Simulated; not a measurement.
# ¹¹⁹Sn Mössbauer parameters in SnO2

Cell: a diffraction structure from the COD whose atoms were relaxed with PBE, the cell held.

Space group P4_2/mnm (No. 136); a = 4.7380, c = 3.1865 Å.

| site | Wyckoff | site symmetry | x | y | z |
| --- | --- | --- | --- | --- | --- |
| Sn | 2a | m.mm | 0.0000 | 0.0000 | 0.0000 |
| O | 4f | m.2m | 0.3054 | 0.3054 | 0.0000 |

One atom of each set is listed.

Level of theory: DFT, r2SCAN, plane waves and PAW, scalar-relativistic, 500 eV cutoff, Γ-centred 7×7×9 k-points, Fermi–Dirac smearing 0.02 eV.

Isomer shifts (against SnO₂) follow from the electron density at the nucleus, δ = α(ρ − ρ₀), with α = 0.093 mm s⁻¹ a₀³ and ρ₀ = 183072.84 a₀⁻³ from a line fitted to 8 measured compounds at this level of theory (rms miss 0.14 mm/s). ΔE_Q = ½eQV_zz(1 + η²/3)^½ with Q = -0.132 b for the 23.9 keV state.

**Question.** What would the ¹¹⁹Sn spectrum's parameters be?

**Answer.** 

```
site  atoms         first shell  ρ − ρ₀ (a₀⁻³)  δ (mm/s)  ΔE_Q (mm/s)     η
  Sn      2  6 O at 2.05–2.06 Å           -0.3     -0.02        -0.49  0.52
```

The shift of Sn is typical of Sn(IV) in an ionic setting.

Without spin–orbit coupling (the program notes it for Sn) the gradients can shift by some per cent, and by up to a factor of two, as the program warns. With these PAW files V_zz is typically within 2 to 3 % of all-electron values, but misses above 10 % occur on Sn.

The run behind this (6 atoms in its input) needed 17 s (wall time) on one thread of Intel Xeon 6975P-C (Granite Rapids), with a peak memory of 0.57 GiB. Launch command: `dft run input.yaml --threads 1 --pin off --max-ram 3072MiB --backend cpu --events-out ev --progress --plain --runs-dir out`. The host was shared with other jobs. The program was a development build.
